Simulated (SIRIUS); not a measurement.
Write the native input for SIRIUS 7.10.0 that does the following.

```yaml
Task: single point
Functional: PBE
Potentials_or_basis: PseudoDojo 0.4.1 PBE standard (scalar relativistic)
Cutoff: 725 eV
Density_cutoff: 2900 eV
k_mesh: 10 × 10 × 10
Occupations: fermi-dirac, width 0.05 eV
Spin: no spin polarisation
Libxc_names: "[\"XC_GGA_X_PBE\", \"XC_GGA_C_PBE\"]"
Energy_tol: 1e-08 Ha
Density_tol: 1e-06
Mixer: anderson
Mixing_beta: 0.7
Max_scf: 100
Radial_cutoff_for_the_potentials'_integrals: 6.5 bohr
```

Crystal: SiS2.

```xyz
3
Lattice="-1.7876 1.7876 5.1462 1.7876 -1.7876 5.1462 1.7876 1.7876 -5.1462" Properties=species:S:1:pos:R:3 pbc="T T T"
Si   -0.0014    0.0208    0.0278
S     0.0110    0.0603    6.1962
S    -0.0419   -0.0263    4.0773
```

The cell was built by a generator and needn't be a form met in nature.

The cell isn't the ideal one: atoms moved at random, drawn with an rms of 0.05 Å.

These files were run (other wordings do the same):

sirius.json

```json
{
  "control": {
    "processing_unit": "cpu",
    "verbosity": 2,
    "num_bands_to_print": 15,
    "print_forces": true,
    "print_stress": true
  },
  "parameters": {
    "electronic_structure_method": "pseudopotential",
    "xc_functionals": ["XC_GGA_X_PBE", "XC_GGA_C_PBE"],
    "gk_cutoff": 7.3,
    "pw_cutoff": 14.6,
    "ngridk": [10, 10, 10],
    "shiftk": [0, 0, 0],
    "smearing": "fermi_dirac",
    "smearing_width": 0.0018374661,
    "num_bands": 15,
    "num_mag_dims": 0,
    "num_dft_iter": 100,
    "energy_tol": 1e-08,
    "density_tol": 1e-06
  },
  "iterative_solver": {
    "type": "davidson",
    "min_tolerance": 1e-09,
    "tolerance_scale": [0.1, 0.25]
  },
  "mixer": {
    "type": "anderson",
    "beta": 0.7,
    "max_history": 8
  },
  "settings": {
    "tol_ne": 1e-10,
    "pseudo_grid_cutoff": 6.5
  },
  "unit_cell": {
    "lattice_vectors": [
      [-3.378168906687, 3.378168906687, 9.724965274333],
      [3.378168906687, -3.378168906687, 9.724965274333],
      [3.378168906687, 3.378168906687, -9.724965274333]
    ],
    "atom_coordinate_units": "lattice",
    "atom_types": ["Si", "S"],
    "atom_files": {
      "S": "S.json",
      "Si": "Si.json"
    },
    "atoms": {
      "Si": [
        [0.008525, 0.002298, 0.005429]
      ],
      "S": [
        [0.618887, 0.605105, 0.019957],
        [0.388778, 0.384435, -0.019076]
      ]
    }
  }
}
```

Potentials or basis: PseudoDojo 0.4.1 PBE standard (scalar relativistic).

Run with:

```sh
$ upf_to_json S.upf
$ upf_to_json Si.upf
$ OMP_NUM_THREADS=1 sirius.scf --input=sirius.json --output=out.json --task=0
```

It gave:

```
Pressure               : -0.4 GPa
Largest force          : 0.422 eV/Å
Band gap on the k mesh : none (metal or under the smearing width)
```

Wall time 14 min on 1 thread of Arm Neoverse V1 (shared host), peak memory 3.1 GiB.
